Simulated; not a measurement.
Formation energy of EuPtO₂ in the delafossite structure

Method: PBEsol, scalar-relativistic; collinear spin; PAW, 420 eV, 10×10×10 k-mesh, Gaussian smearing of 0.05 eV; PAW files: the program's generated set soft_2.

This is a trial structure made by placing the elements on a prototype's sites, so it needn't be the stable form.

It takes space group R-3m (No. 166, trigonal). The conventional cell has a = 3.653 Å, b = 3.653 Å, c = 17.246 Å, α = 90.00°, β = 90.00°, γ = 120.00°. Pt (site symmetry -3m) is surrounded by 2 O at 1.92 Å. Eu (site symmetry -3m) is surrounded by 6 O at 2.31 Å. O (site symmetry 3m) has 1 Pt at 1.92 Å as nearest neighbours. (Neighbours are counted to 15 % beyond the shortest distance.)

The elements were computed in their standard states (gases as isolated molecules) with the same datasets, cutoff and functional. The compound's run is ferrimagnetic, with site spin moments Pt -0.52; Eu 6.05; O -0.21 μB. Total energies depend on the potentials used, so only differences within one code and one set of settings carry meaning.

Energy of the relaxed cell (4 atoms, smearing extrapolated to zero): -22171.736 eV. Elements, in eV/atom: Pt -12383.816, Eu -8664.407, O -558.283.

Problem. What is the formation energy?

Solution. [-22171.736 − (1 × -12383.816 + 1 × -8664.407 + 2 × -558.283)] / 4 = -1.74 eV/atom, or -168 kJ per mole of atoms.

The value is for 0 K, without zero-point energy and without any correction for the binding of gas molecules. Uncorrected semilocal values for oxides, chalcogenides and halides often miss by tenths of an eV an atom. A negative value shows stability against the elements alone, not against other compounds or structures.

 Spin–orbit coupling, which matters for such heavy elements, is left out. The run wasn't fully tested for a lower electronic state. Site moments are of spin, integrated over atomic spheres. The antiparallel order was set by the start and isn't a prediction.

Timing: the run behind this (4 atoms in its input, 2 SCF iterations) took 53 s of wall time on 4 threads (processor not recorded). The program was a development build.
